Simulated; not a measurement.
Trial structures of ZnCdSe₂: starts and ends

These are results of DFT PBE, scalar-relativistic, plane waves, PAW, not measurements. All cells share a 420 eV cutoff and Γ-centred k meshes spaced about 0.3 Å⁻¹ or finer (0.25 for metals, 2π included). No spin polarisation in the final relaxations.

Each guess was relaxed in cell and atoms at zero pressure, within the symmetry of its start. All energies are static (0 K, no zero-point motion). Coordination counts Se atoms around Cd and Zn (those within 1.25 times the shortest such distance or 1.15 times the sum of covalent radii; a plus sign parts nearer from farther groups).

| guess | made from | start group | V start (Å³/atom) | end group | V end (Å³/atom) | coordination at the end | gap on mesh (eV) | E over the lowest end (meV/atom) |
| --- | --- | --- | --- | --- | --- | --- | --- | --- |
| 1 | a cell proposed by chemical analogy | P3m1 | 25.2 | P3m1 | 26.6 | Zn 4, Cd 4 | 0.64 | 24 |
| 2 | a cell proposed by chemical analogy | P-4m2 | 25.2 | P-4m2 | 26.5 | Zn 4, Cd 4 | 0.70 | 9 |
| 3 | a cell proposed by chemical analogy | I-42d | 25.2 | I-42d (chalcopyrite) | 26.4 | Zn 4, Cd 4 | 0.75 | 0 |
| 4 | TmCuSe2 type | P3m1 | 22.9 | P3m1 | 24.8 | Zn 4, Cd 3+3 | 0.38 | 127 |
| 5 | a cell proposed by chemical analogy | Pmc2_1 | 25.2 | Pmc2_1 | 26.5 | Zn 4, Cd 4 | 0.75 | 7 |
| 6 | a cell proposed by chemical analogy | R3m | 25.1 | ? | ? | ? | ? | ? |

Guess 6 as it starts:

```cif
data_structure
_symmetry_space_group_name_H-M 'P 1'
_symmetry_Int_Tables_number 1
_cell_length_a 7.1764
_cell_length_b 7.1764
_cell_length_c 7.1764
_cell_angle_alpha 33.530
_cell_angle_beta 33.530
_cell_angle_gamma 33.530
_cell_volume 100.44
loop_
_atom_site_label
_atom_site_type_symbol
_atom_site_fract_x
_atom_site_fract_y
_atom_site_fract_z
_atom_site_occupancy
Zn1 Zn 0.00000 0.00000 0.00000 1
Cd1 Cd 0.50000 0.50000 0.50000 1
Se1 Se 0.87500 0.87500 0.87500 1
Se2 Se 0.37500 0.37500 0.37500 1
```

Task: Predict the end of this guess and its energy over the lowest end.

Result: It ends in Zn and Cd ordered on zinc blende sites, space group R3m (No. 160), with a = 4.210 Å, c = 20.772 Å, 26.6 Å³/atom and a gap of 0.61 eV; its coordination is Zn 4, Cd 4. It lies 20 meV/atom over the lowest end, above guess 2 and below guess 1. Counting Se atoms around Cd and Zn, this end and the lowest (guess 3) both have Zn 4, Cd 4.

```
Zn Cd Se
1.0
     2.10509    1.21537    6.92396
    -2.10509    1.21537    6.92396
     0.00000   -2.43074    6.92396
Zn Cd Se
1 1 2
Direct
  0.00037 0.00037 0.00037
  0.49849 0.49849 0.49849
  0.88123 0.88123 0.88123
  0.36991 0.36991 0.36991
```

Energies over the elements count from the elements' standard structures at the same level, with no fitted energy shifts.

Task: Is the lowest end bound against the elements?

Result: Yes: its formation energy is −0.668 eV/atom. It lies below the elements, which doesn't yet make it stable against other compounds or structures.

Kohn–Sham gaps at this level usually fall short of measured ones. The reference form of Se is held partly by dispersion forces, which this level lacks. Cells relaxed within their symmetry can be saddle points. A lower structure may well exist outside this small set. Some structure types and database cells were kept out of the candidates from the start, so a known form may be missing.

Cost: 12 of the runs behind this (PBE cell relaxation; inputs of 4 to 8 atoms) took 14 s to 3.4 min of wall time each (median 37 s), on one thread of Arm Neoverse V2. Launch command: `dft run input.yaml --threads 1 --pin off --max-ram 2560MiB --backend cpu --events-out ev --progress --plain --runs-dir out`. The hosts were shared, and the program was a development build.
